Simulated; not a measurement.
Structure: an ordered 4-atom cell of Hg2TeS on the zincblende lattice (P-4m2), at its r2SCAN minimum. It is tetragonal, P-4m2 (No. 115); a = 4.433 Å, c = 6.228 Å in the conventional setting, 30.60 Å³ an atom. Around S lie 4 Hg at 2.61 Å; around Hg lie 2 S at 2.61 Å and 2 Te at 2.81 Å; around Te lie 4 Hg at 2.81 Å.

```cif
data_structure
_symmetry_space_group_name_H-M 'P-4m2'
_symmetry_Int_Tables_number 115
_cell_length_a 4.4330
_cell_length_b 4.4330
_cell_length_c 6.2277
_cell_angle_alpha 90.000
_cell_angle_beta 90.000
_cell_angle_gamma 90.000
_cell_volume 122.38
loop_
_atom_site_label
_atom_site_type_symbol
_atom_site_symmetry_multiplicity
_atom_site_Wyckoff_symbol
_atom_site_fract_x
_atom_site_fract_y
_atom_site_fract_z
_atom_site_occupancy
S1 S 1 a 0.00000 0.00000 0.00000 1
Hg1 Hg 2 g 0.00000 0.50000 0.77750 1
Te1 Te 1 c 0.50000 0.50000 0.50000 1
```

The questions ask for values computed with an electronic-structure code on this geometry. Simulation only: non-magnetic, and no claim that this is the phase found in nature.

Task: What gap does PBE give, and where are the band edges?

Result: With PBE the bands overlap by 0.01 eV (counted from 1, band 31 peaks at Γ and band 32 bottoms out at Γ–Z (0.10 of the way from Γ)): no gap.

Task: Estimate the gap with PBE+SOC on 6×6×4.

Result: The PBE+SOC gap is direct at Γ–Z (0.10 of the way from Γ): 0.09 eV.

Task: How does the gap change from PBE to r2SCAN (6×6×4)?

Result: r2SCAN gives no gap: the lowest nominally empty band dips 0.01 eV below the top of the last filled one (its bottom at Γ–Z (0.10 of the way from Γ), the top at Γ), so the cell is a metal or semimetal at this level.

Only the levels marked +SOC include spin-orbit coupling.

Where an edge lies off the special points, it is a point of the mesh or the k point where a search put PBE's edge or least direct gap, reused for the other functionals, whose own edges may lie a little apart; PBE's own value is read along its path and can be a few hundredths of an eV high.

Time and hardware: 5 timed runs behind this (inputs of 4 atoms) took 17 to 66 s of wall time each (median 50 s), on 2 threads (processor not recorded). Of these: PBE band structure, 17 s; r2SCAN single point, 21 s; PBE relaxation, 50 s; r2SCAN relaxation, 66 s. Each time covers all that its run computed. The program was a development build.
